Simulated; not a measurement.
# PtS: the change of energy less free atoms and pressure with volume per atom

Periodic Kohn-Sham DFT of a crystal at fixed atoms; pressure and stress are positive in compression; the energy is the free energy less that of spherical unpolarised free atoms; site moments are those in the method's own spheres, positive along +z. The results are calculated, by an electronic-structure code.

Cell of the first row (space group F-43m, No. 216):
```
cell vectors (Å)
   0.0000     2.6526     2.6526
   2.6526     0.0000     2.6526
   2.6526     2.6526     0.0000
atoms (fractions of the cell vectors)
Pt  0.00000  0.00000  0.00000
S   0.25000  0.25000  0.25000
```

Settings of every row: method all-electron LAPW; functional PBE; relativity scalar; k mesh 12x12x12; filling fermi-dirac; smearing width 0.03 eV; basis error target 0.5 meV/atom; nucleus gaussian.

Atom start moment: 0 on all atoms.

Limits: no spin-orbit coupling on heavy atoms; the cell comes from a prototype or a list of computed structures and needn't be the stable phase.

| row | volume per atom (Å³) | energy less free atoms (eV/atom) | pressure (GPa) |
| --- | --- | --- | --- |
| 1 | 18.665 | -5.048 | 8.375 |
| 2 | 19.25 | -5.0701 | 3.888 |
| 3 | 19.846 | -5.0773 | 0.078 |
| 4 | 20.441 | ? | ? |
| 5 | 21.037 | -5.055 | -5.722 |

Question: what energy less free atoms and pressure should row 4 give?

Worked fit of energy less free atoms. Take u = (V_r/V)^(2/3) − 1 with V_r = 19.548 Å³ an atom, which is twice the finite (Eulerian) strain; such expansions in the strain, on which the Birch-Murnaghan equation of state is built, carry the rest volume and the bulk modulus. The shown rows have u = 0.03129, 0.01029, -0.01004, -0.04776. Least squares give energy less free atoms = −5.07544 + 0.3595 × u + 16.494 × u² eV/atom; a straight line predicts inner rows, each left out in turn, worse (root mean square 0.016 against 0.00022 eV/atom). The rows lie off it by 0.0000, -0.0001, 0.0001, 0.0000. Its lowest point lies at u = -0.0109, or V = 19.87 Å³ an atom, and the curvature there gives the bulk modulus at fixed shape and fractions, B = (4/9)(1 + u)² E″(u)/V = 116 GPa. The withheld row has u = -0.02934, so the fit gives −5.07544 + 0.3595 × (-0.02934) + 16.494 × (-0.02934)² = -5.0718 eV/atom.

The calculation gave -5.0715 eV/atom. The fit lies 0.0003 eV/atom (1 % of the column's range) below it; its largest miss of a shown row is 0.0001 eV/atom.

Worked fit of pressure. Take u = (V_r/V)^(2/3) − 1 with V_r = 19.548 Å³ an atom, which is twice the finite (Eulerian) strain; such expansions in the strain, on which the Birch-Murnaghan equation of state is built, carry the rest volume and the bulk modulus. The shown rows have u = 0.03129, 0.01029, -0.01004, -0.04776. Least squares give pressure = 1.8987 + 188.128 × u + 598.73 × u² GPa; a straight line predicts inner rows, each left out in turn, worse (root mean square 0.59 against 0.02 GPa). The rows lie off it by 0.004, -0.010, 0.008, -0.001 (root mean square 0.0067 GPa). The pressure vanishes at u = -0.0104, or V = 19.86 Å³ an atom, and there the bulk modulus at fixed shape and fractions is B = −V dP/dV = (2/3)(1 + u) dP/du = 116 GPa. The withheld row has u = -0.02934, so the fit gives 1.8987 + 188.128 × (-0.02934) + 598.73 × (-0.02934)² = -3.106 GPa.

The calculation gave -3.093 GPa. The fit lies 0.013 GPa (0.092 % of the column's range) below it; its largest miss of a shown row is 0.010 GPa.

Time and hardware: 5 timed runs behind this (inputs of 2 atoms) took 30 to 35 s of wall time each (median 33 s), on one thread (processor not recorded). The program was a development build.
